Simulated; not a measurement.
The calculation used DFT PBE, scalar-relativistic, plane waves, PAW. Cutoff 420 eV, Γ-centred meshes of about 0.25 Å⁻¹ or finer for metals and 0.3 Å⁻¹ for insulators (2π included), Gaussian smearing. No spin polarisation.

These are static total energies at zero pressure.

Compare these two cells of Al3Bi2O, each relaxed at this level.

A.

```xyz
6
Lattice="3.0671 0.0000 0.0000 0.0000 4.8492 0.0000 0.0000 0.0000 9.2924" Properties=species:S:1:pos:R:3 pbc="T T T"
Al    1.5336    2.4246    1.2739
Al    1.5336    2.4246    7.5800
Al    0.0000    2.4246    4.6540
Bi    0.0000    0.0000    9.0238
Bi    1.5336    0.0000    3.4963
O     0.0000    2.4246    6.4952
```

B.

```xyz
6
Lattice="2.8206 1.6285 4.8266 -2.8206 1.6285 4.8266 0.0000 -3.2570 4.8266" Properties=species:S:1:pos:R:3 pbc="T T T"
Al   -1.3220   -0.7633    9.4371
Al    1.3220   -0.7633    9.4371
Al    0.0000    1.5265    9.4371
Bi    0.0000    0.0000    6.2145
Bi    0.0000    0.0000    2.5265
O     0.0000    0.0000   13.6045
```

Question: Which form is favoured at zero pressure, and by what margin per atom?

Answer: They are level within the accuracy (4 meV/atom apart, with A the lower in these runs). A has space group Pmm2 (No. 25), 23.0 Å³/atom and no gap on its mesh; B has space group R3m (No. 160), 22.2 Å³/atom and no gap. Counting Al or Bi atoms around O (for each partner element, those within 1.25 times its shortest distance or 1.15 times the sum of covalent radii, where it is the nearest in units of that sum or under 1.3), A and B both have O 3. Both come from trial cells of a structure search, whose lowest cell (Amm2, 23.9 Å³/atom) lies 96 meV/atom below the lower of the two.

For metals, differences of a few meV/atom aren't resolved. Spin–orbit coupling, which can matter for Bi, is left out. Cells relaxed within their symmetry can be saddle points. Some candidate types were left out of the draw beforehand, so a known form may be missing.

Time and hardware: 3 of the runs behind this (PBE cell relaxation; inputs of 6 atoms) needed 69 s to 14 min of wall time each, on one thread of Arm Neoverse V1. Launch command: `dft run input.yaml --threads 1 --pin off --max-ram 2560MiB --backend cpu --events-out ev --progress --plain --runs-dir out`. The hosts were shared, so the times are rough. The program was a development build.
